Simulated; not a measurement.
**DyAgH₂, before and after**

Recipe of this trial structure of DyAgH₂: species swapped into a database cell of NdInCo2 (Pmma, No. 51), with Dy on the Nd sites, Ag on the In sites and H on the Co sites. Its size is a rough estimate.

start:

Space group Pmma (No. 51). a = 4.778 Å, b = 3.819 Å, c = 6.779 Å, α = 90.00°, β = 90.00°, γ = 90.00°
```
atom  site  symmetry       x       y       z
  Dy    2f       mm2  0.2500  0.5000  0.7169
  Ag    2e       mm2  0.2500  0.0000  0.3412
   H    2a     .2/m. 0.5000  0.0000  0.0000
   H    2f       mm2  0.2500  0.5000  0.0913
```

Method: DFT PBE, scalar-relativistic, plane waves, PAW, and for the lanthanide a 4f-in-core norm-conserving potential. Cutoff 630 eV, Gaussian smearing, Γ-centred meshes. Cell and atoms relax first on a coarse mesh, the cell is then made exact in the group found at 0.06 to 0.08 Å, and last on a converged mesh; the steps can't lower the symmetry of their start. No spin polarisation.

end:

Space group Pmma (No. 51). a = 4.936 Å, b = 3.566 Å, c = 5.817 Å, α = 90.00°, β = 90.00°, γ = 90.00°
```
atom  site  symmetry       x       y       z
  Dy    2f       mm2  0.2500  0.5000  0.8048
  Ag    2e       mm2  0.2500  0.0000  0.3840
   H    2a     .2/m. 0.5000  0.0000  0.0000
   H    2f       mm2  0.2500  0.5000  0.1821
```

The symmetry stays Pmma (No. 51). The volume per atom shrinks by 17.2 %, from 15.5 to 12.8 Å³. The shortest distance goes from 2.34 Å (H–H) to 2.13 Å (Ag–H).

| Quantity | Value |
| --- | --- |
| Volume per atom | 12.80 Å³ |
| Density | 8.84 g/cm³ |
| Energy over the elements | −0.28 eV/atom |
| Gap on the 6×10×6 mesh of the 8-atom cell | 0 eV (a metal) |

The zero of energy is the elements' standard structures at the same level (H₂ as a molecule); no fitted shifts are applied.

The last run used Gaussian smearing of 0.10 eV. With hydrogen, zero-point motion can shift formation energies by some tens of meV/atom. A later test with randomly moved atoms came back to the same energy, though modes that don't fit the test's cell weren't probed. Another cell of the same search, in I4_1/amd, lies 48 meV/atom lower, so this cell isn't the stable form at this level.

The lanthanide is trivalent by construction, without f bands, f moments or other valences. The reference runs of the other elements, and any phases without the lanthanide, used 420 eV, which shifts energies against them by under 10 meV/atom. The lanthanide's reference is the lowest of its hcp, dhcp and fcc cells.

Run times: 4 of the runs behind this (PBE cell relaxation; inputs of 8 atoms) took 70 s to 3.7 min of wall time each, on one thread of Arm Neoverse V2. Launch command: `dft run input.yaml --threads 1 --pin off --max-ram 2816MiB --backend cpu --events-out ev --progress --plain --runs-dir out`. The hosts were shared, so the times are rough. The program was a development build.
